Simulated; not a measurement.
Method: DFT PBE, scalar-relativistic, plane waves, PAW. All cells share a 420 eV cutoff and Γ-centred k meshes spaced at most about 0.3 Å⁻¹ (about 0.25 or finer for metals, 2π included). No spin polarisation.

Each guess is relaxed in cell and atoms at zero pressure, on a coarse mesh first where it starts far from rest and then on a converged one. The steps can't lower the symmetry of the start, but it can rise. Energies are static (0 K, no zero-point motion).

Two unrelaxed guesses for AsPb4:

A.

```xyz
5
Lattice="-3.3053 3.3053 3.5170 3.3053 -3.3053 3.5170 3.3053 3.3053 -3.5170" Properties=species:S:1:pos:R:3 pbc="T T T"
As    0.0000    0.0000    0.0000
Pb    1.7933    1.7933    3.5169
Pb    1.5120    1.5120    0.0000
Pb    1.7932   -1.7932    3.5170
Pb   -1.7932    1.7932    3.5170
```

B.

```xyz
5
Lattice="4.2539 0.0000 0.0000 -2.1269 3.6840 0.0000 0.0000 0.0000 9.1299" Properties=species:S:1:pos:R:3 pbc="T T T"
As    0.0000    0.0000    0.0000
Pb    0.0000    2.4560    0.0000
Pb    2.1270    1.2280    0.0000
Pb    0.0000    0.0000    3.4033
Pb    0.0000    0.0000    5.7266
```

Task: Which guess leads to the lower structure, and by how much?

Result: A ends lower, by 281 meV/atom. A: I4/mmm at 30.7 Å³/atom → I4/mmm at 34.1 Å³/atom; B: P6/mmm at 28.6 Å³/atom → P6/mmm at 46.4 Å³/atom. Counting Pb atoms around As (those within 1.25 times the shortest such distance or 1.15 times the sum of covalent radii; a plus sign parts nearer from farther groups), the end of A has As 4 and the end of B has As 2+6. End of A. Conventional cell: a = 7.361 Å, c = 6.286 Å. As has 4 Pb at 2.95 Å and 8 Pb at 3.87 Å; around Pb lie 1 As at 2.95 Å, 4 Pb at 3.19–3.22 Å and 2 As at 3.87 Å. End of B. Conventional cell: a = 5.576 Å, c = 8.607 Å. Around As lie 2 Pb at 2.68 Å and 6 Pb at 3.22 Å; Pb on a site of symmetry -6m2 is surrounded by 3 As at 3.22 Å, 3 Pb at 3.22 Å and 6 Pb at 4.19 Å; Pb on a site of symmetry 6mm has 1 As at 2.68 Å, 1 Pb at 3.24 Å and 6 Pb at 4.19 Å.

Ends held by symmetry can be saddle points. Neither end is the lowest form computed: that has space group Im-3m (No. 229) and lies 49 meV/atom below the better end. Even the lowest of the cells shown lies +0.25 eV/atom against the elements. Spin–orbit coupling, which can matter for Pb, is left out. Some structure types and database cells were kept out of the candidates from the start, so a known form may be missing.
